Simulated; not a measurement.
**A free layer of GdGe2**

The task here is to estimate one member of a computed series from the others.

Computed with an electronic-structure code (DFT PBE+U+D3(BJ), scalar-relativistic, plane waves, PAW, unless a step's input says otherwise).

1 further run of the same task is left out (set aside as unsound or not needed).

**The starting structure**

Symmetry: P3m1, No. 156, trigonal system. Conventional cell: a = 3.945 Å, b = 3.945 Å, c = 30.000 Å, α = 90.00°, β = 90.00°, γ = 120.00°. Around Gd (site symmetry 3m) lie 3 Ge at 2.87 Å. Around Ge (site symmetry 3m) lie 3 Ge at 2.56 Å and 3 Gd at 2.87 Å. Ge (site symmetry 3m) is surrounded by 3 Ge at 2.56 Å.

Coordinates:

```cif
data_structure
_symmetry_space_group_name_H-M 'P 1'
_symmetry_Int_Tables_number 1
_cell_length_a 3.9449
_cell_length_b 3.9449
_cell_length_c 30.0000
_cell_angle_alpha 90.000
_cell_angle_beta 90.000
_cell_angle_gamma 120.000
_cell_volume 404.32
loop_
_atom_site_label
_atom_site_type_symbol
_atom_site_fract_x
_atom_site_fract_y
_atom_site_fract_z
_atom_site_occupancy
Gd1 Gd 0.00000 0.00000 0.57383 1
Ge1 Ge 0.33333 0.66667 0.51576 1
Ge2 Ge 0.66667 0.33333 0.47708 1
```

This is the layer as relaxed in an earlier run (-17922.5307 eV a cell), gap on the mesh 0.17 eV (a mesh can miss band crossings, so it may be none).

Set-up of the first run:

input.yaml reads:

```yaml
crystal:
  lattice:
    - [4.0238084122, 0.0, 0.0]
    - [-2.0119042061, 3.4847203049, 0.0]
    - [0.0, 0.0, 30.0]
  atoms:
    - { symbol: Gd, position: [0.0, 0.0, 0.5738261495], spin: 7.98 }
    - { symbol: Ge, position: [0.3333333333, 0.6666666667, 0.5157648416] }
    - { symbol: Ge, position: [0.6666666667, 0.3333333333, 0.4770756757] }
  periodic: [true, true, false]
basis:
  ecutwfc: 420
kpoints:
  mp_grid: { grid: [12, 12, 1] }
  band_path:
    path:
      - [0, 0, 0]
      - [0.5, 0, 0]
      - [0.3333333333333, 0.3333333333333, 0]
      - [0, 0, 0]
    npoints: 8
hamiltonian:
  xc: pbe
  dispersion: d3bj
  hubbard: { sites: [{ species: Gd, l: f, u_eff: 6.0 }] }
scf:
  occupations: { method: gaussian, width: 0.01 }
  lower_state_search: "off"
output:
  forces: true
  stress: true
  eigenvalues: true
  populations: true
  write_density: true
  write_potential: true
  elf: true
  volumetric_format: npy
magnetization:
  spin_polarized: true
relax:
  adjacent_minimum: "off"
  f_tol: 0.01
  max_steps: 40
```

Started as:

```sh
> dft run input.yaml --threads 4 --pin off --max-ram 10240MiB --backend cpu --events-out ev --progress --plain --runs-dir out
```

Among the steps run: Biaxial strain: +2 %; -2 % Biaxial strain; +4 % Biaxial strain; -4 % Biaxial strain; Biaxial strain: +7 %.

One of the session's tables, all rows but one given; the rest of the session is left out.

It belongs to the step «The sheet under biaxial strain». 

| strain (%) | energy (meV/cell) | thickness (Å) |
| --- | --- | --- |
| -4 | 100.7 | 2.998 |
| -2 | 23.8 | 2.945 |
| 0 | 0.0 | 2.903 |
| +2 | ? | ? |
| +4 | 72.4 | 2.829 |
| +7 | 201.6 | 2.726 |

Estimate the missing values for strain (%) = +2.

Worked estimate for «energy (meV/cell)». A straight line through the neighbours (0, 0.0) and (4, 72.4) gives 0.0 + (72.4 − 0.0) × (2 − 0) / (4 − 0) = 36.2; a parabola fitted to 4 rows on both sides gives 20.4.

The run gave: energy (meV/cell): 19.6; thickness (Å): 2.869. In «energy (meV/cell)» the line misses by +16.6 and the parabola by +0.8.

To keep in mind: Other magnetic orders or occupations could lie lower; they were not searched in full. Warnings in the runs' records: xc potential rough in thin density, stress scf threshold loose.

Wall times with 3 atoms in the input, where recorded: PBE+U+D3(BJ) cell relaxation, 67 s; PBE+U+D3(BJ) relaxation (5 runs), 78 s to 3 min each; PBE+U+D3(BJ) single point, 1.9 min. They ran on 4 threads of Arm Neoverse V1. Each time covers all that its run computed. The hosts were shared with other jobs. The program was a development build.
